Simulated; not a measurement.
An ordered 4-atom cell of Zn2TeS on the zincblende lattice (P-4m2): a band-structure calculation (PBE). The geometry is the r2SCAN minimum.

```yaml
crystal:
  lattice:
    - [4.0824694025, 0.0, 0.0]
    - [0.0, 4.0824694025, 0.0]
    - [0.0, 0.0, 5.7243019652]
  atoms:
    - { symbol: S, position: [0.0, 0.0, 0.0] }
    - { symbol: Zn, position: [0.0, 0.5, 0.7813421489] }
    - { symbol: Te, position: [0.5, 0.5, 0.5] }
    - { symbol: Zn, position: [0.5, 0.0, 0.2186578511] }
kpoints:
  mp_grid: { grid: [6, 6, 4] }
  band_path:
    path:
      - [[0.0, 0.0, 0.0], [0.0, 0.5, 0.0], [0.5, 0.5, 0.0], [0.0, 0.0, 0.0], [0.0, 0.0, 0.5], [0.0, 0.5, 0.5], [0.5, 0.5, 0.5], [0.0, 0.0, 0.5]]
      - [[0.0, 0.5, 0.0], [0.0, 0.5, 0.5]]
      - [[0.5, 0.5, 0.0], [0.5, 0.5, 0.5]]
    npoints: 10
hamiltonian:
  xc: pbe
scf:
  occupations: { method: fermi_dirac, width: 0.02 }
  n_extra_bands: 5
output:
  forces: true
  stress: true
  eigenvalues: true
```

The output follows, shortened, with numbered blanks.
```
scf.n_extra_bands = 5 over 23 filled bands (N_el = 46.0): the run solves 28 bands
Pseudopotential: S, paw, valence charge 6, recommended cutoff 420 eV (normal)
Pseudopotential: Zn, paw, valence charge 12, recommended cutoff 420 eV (normal)
Pseudopotential: Te, paw, valence charge 16, recommended cutoff 420 eV (normal)
Functional definition: PBE
Crystal: 4 atoms, lattice volume = 95.404 Å³
Basis set: ecut = 420 eV, 1875 PW (Γ)
Symmetry: 8 space group operations
Space group: P-4m2 (ITA 115)
k-points: 30 of 144 (time reversal used)
preconditioner: auto → Resta (q_TF=auto, 2.416 Å⁻¹)  ε∞=5.8  [insulator: Δε(μ)=0.976 eV  σ=0.020 eV  ℏωp=22.8 eV]
NSCF: frozen V_eff on 93 k-points
SCF converged after 7 iterations
Free energy (F): -14522.386237 eV
Fermi energy:    7.305044 eV
--- Forces (eV/Å), atoms counted from 1 ---
[1]
--- Stress (GPa, compression-positive) ---
[2]
--- Band table (eV; the first three rows and the last of 30) ---
  k-point 0: bands = […, 1.7987, 4.1048, 4.1048, 6.4909, 6.8127, 6.8127, 7.7804, 9.5404, 9.8433, 11.9615, …]
  k-point 1: bands = […, 2.4352, 4.2759, 4.2759, 5.2869, 6.4661, 6.4661, 8.8501, 9.8257, 10.2386, 11.3358, …]
  k-point 2: bands = […, 3.5301, 3.9622, 4.4981, 4.4981, 6.0911, 6.0911, 9.6256, 9.9722, 10.5950, 11.2149, …]
  k-point 29: bands = […, 1.7820, 1.7820, 3.6674, 3.8264, 3.8264, 4.0914, 11.5024, 11.5303, 11.5303, 12.1899, …]
```

**Question.** Give the withheld lines. They hold the forces, the stress.

**Answer.**
```
[1]
  atom   1  S       0.00000      0.00000      0.00000
  atom   2  Zn      0.00000      0.00000      0.01518
  atom   3  Te      0.00000      0.00000      0.00000
  atom   4  Zn      0.00000      0.00000    -0.01518
[2]
        1.763904       0.000000       0.000000
        0.000000       1.763904       0.000000
        0.000000       0.000000       1.813916
  P = ⅓ Tr σ = 1.7806 GPa (17.806 kbar)
```

With PBE the gap is 0.97 eV and direct, at Γ. Edges are sought over the mesh and the listed points. At this geometry PBE finds +1.78 GPa, compression counted positive: its own equilibrium volume is larger.

Command: `dft run input.yaml --threads 2 --pin off --max-ram 2211MiB --backend cpu --events-out ev --progress --plain --runs-dir out`.

The cell comes from a prototype generator: it can be a known phase or a hypothetical one. Spin polarisation is off.

Spin-orbit coupling is left out, which matters wherever the heavy atoms make up the band edges.

Wall times with 4 atoms in the input: PBE band structure, 4.1 s; PBE relaxation, 11 s; r2SCAN relaxation, 16 s. They ran on 2 threads (processor not recorded). This isn't a like-for-like benchmark. The program was a development build.
